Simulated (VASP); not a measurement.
# PbS: 2 changes to a working input (atomisation energy)

PbS, molecule in box, 2 atoms in the cell. PBE; PAW potentials S, Pb_d (PBE set).

This input works:

INCAR.step1:
```
  PREC = Accurate
  ENCUT = 340
  EDIFF = 1E-6
  ISMEAR = 0
  SIGMA = 0.002
  LREAL = F
  LASPH = T
  ALGO = All
  NELM = 300
  LWAVE = F
  LCHARG = F
  GGA = PE
  ISYM = 0
  ISPIN = 2
  MAGMOM = 2
  ISEARCH = 1
  LMAXMIX = 4
  NBANDS = 9
```

INCAR.step2, as INCAR.step1 but for:
```
- NBANDS = 9
+ NBANDS = 13
```

INCAR.step3:
```
  PREC = Accurate
  ENCUT = 340
  EDIFF = 1E-6
  ISMEAR = 0
  SIGMA = 0.01
  LREAL = F
  LASPH = T
  ALGO = Normal
  NELM = 120
  LWAVE = F
  LCHARG = F
  GGA = PE
  ISYM = 0
  IBRION = 2
  NSW = 40
  EDIFFG = -0.01
```

KPOINTS:
```
Automatic mesh
0
Gamma
  1 1 1
  0 0 0
```

POSCAR.step1:
```
S
1.0
   12.0000000000      0.0000000000      0.0000000000
    0.0000000000     12.4000000000      0.0000000000
    0.0000000000      0.0000000000     12.8000000000
S
1
Direct
    0.5000000000      0.5000000000      0.5000000000
```

POSCAR.step2:
```
Pb
1.0
   12.0000000000      0.0000000000      0.0000000000
    0.0000000000     12.4000000000      0.0000000000
    0.0000000000      0.0000000000     12.8000000000
Pb
1
Direct
    0.5000000000      0.5000000000      0.5000000000
```

POSCAR.step3:
```
PbS
1.0
   12.3100000000      0.0000000000      0.0000000000
    0.0000000000     12.3100000000      0.0000000000
    0.0000000000      0.0000000000     12.3100000000
S Pb
1 1
Direct
    0.5000000015      0.5000000010      0.4061495028
    0.4999999985      0.4999999990      0.5938504972
```

Commands (each step's output is kept before the next begins):
```
cat potpaw_PBE.64/S/POTCAR > POTCAR
cp INCAR.step1 INCAR
cp POSCAR.step1 POSCAR
mpirun -np 4 vasp_gam > vasp.out
cat potpaw_PBE.64/Pb_d/POTCAR > POTCAR
rm WAVECAR CHG
cp INCAR.step2 INCAR
cp POSCAR.step2 POSCAR
mpirun -np 4 vasp_gam > vasp.out
cat potpaw_PBE.64/S/POTCAR potpaw_PBE.64/Pb_d/POTCAR > POTCAR
rm WAVECAR CHG
cp INCAR.step3 INCAR
cp POSCAR.step3 POSCAR
mpirun -np 4 vasp_gam > vasp.out
```

Change A:

Box of the free atom (Å): 12 becomes 3.5.

```
(POSCAR.step1)
-   12.0000000000      0.0000000000      0.0000000000
-    0.0000000000     12.4000000000      0.0000000000
-    0.0000000000      0.0000000000     12.8000000000
+    3.5000000000      0.0000000000      0.0000000000
+    0.0000000000      3.9000000000      0.0000000000
+    0.0000000000      0.0000000000      4.3000000000
(POSCAR.step2)
-   12.0000000000      0.0000000000      0.0000000000
-    0.0000000000     12.4000000000      0.0000000000
-    0.0000000000      0.0000000000     12.8000000000
+    3.5000000000      0.0000000000      0.0000000000
+    0.0000000000      3.9000000000      0.0000000000
+    0.0000000000      0.0000000000      4.3000000000
```

Change B:

```
(steps 1 and 2)
- ISPIN = 2
- MAGMOM = 2
```

How does each of the changed runs end?

## Answer

- A: The run ends normally, but its results are wrong: atomisation energy 6.027 in place of 5.021 eV. Box of the atom far too small (3.5 Å).
- B: The run ends normally, but its results are wrong: atomisation energy 6.672 in place of 5.021 eV. Free atom without spin.

The atom overlaps its periodic images, so it isn't free.
Most free atoms have unpaired electrons. Without spin polarisation the atom lies too high, and the solid or molecule seems too strongly bound.

The working inputs serve as the yardstick here. Their own meshes and cutoffs needn't be converged.

Timing: 4 timed runs behind this (inputs of 2 atoms) took 44 s to 57 min of wall time each, on 4 MPI ranks of Intel Xeon Platinum 8259CL (Skylake/Cascade Lake). Of these: PBE relaxation, 57 min. The hosts were shared, so the times are rough.
